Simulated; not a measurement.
## What a trial cell of Hf₂Ge relaxes into

Level of theory: DFT PBE, scalar-relativistic, plane waves, PAW. Cutoff 420 eV, Γ-centred k mesh, Gaussian smearing, no spin polarisation in the final step.

The start puts Hf₂Ge on the AlB2 structure type (P6/mmm, No. 191), with Ge in place of Al, Hf in place of B, at a guessed volume.

```
Hf Ge
1.0
     3.90174    0.00000    0.00000
    -1.95087    3.37901    0.00000
     0.00000    0.00000    4.21284
Hf Ge
2 1
Direct
  0.33333 0.66667 0.50000
  0.66667 0.33333 0.50000
  0.00000 0.00000 0.00000
```

Cell and atoms relax at zero pressure; the relaxation can't lower the symmetry of the start. After a coarse first stage the cell is made exact in the group found at 0.06 Å.

The zero of energy is the elements' standard structures at the same level; no fitted shifts are applied.

**Question.** What does it relax into?

**Answer.** It keeps P6/mmm (No. 191), but not the shape of the type it started on. Conventional cell: a = 4.888 Å, c = 2.900 Å. Hf is coordinated by 5 Hf at 2.82–2.90 Å and 6 Ge at 3.17 Å; around Ge lie 2 Ge at 2.90 Å and 12 Hf at 3.17 Å.

```
Hf Ge
1.0
     4.88763    0.00000    0.00000
    -2.44382    4.23281    0.00000
     0.00000    0.00000    2.89975
Hf Ge
2 1
Direct
  0.33333 0.66667 0.50000
  0.66667 0.33333 0.50000
  0.00000 0.00000 0.00000
```

**Question.** What are its volume, energy, density and gap?

**Answer.** The volume per atom is 20.00 Å³, the density is 11.89 g/cm³ and the energy over the elements is 0.25 eV/atom. The gap on the 12×12×16 mesh is 0 eV (a metal).

The final run used a 12×12×16 mesh on its 3-atom cell and 0.10 eV smearing. The k mesh leaves about 4 meV/atom of noise in metals. Spin–orbit coupling is left out. Symmetry constrained the relaxation, so the result can be a saddle point.

Cost: 4 runs of about 2.5 core-minutes in all, on Arm Neoverse V2 (shared hosts).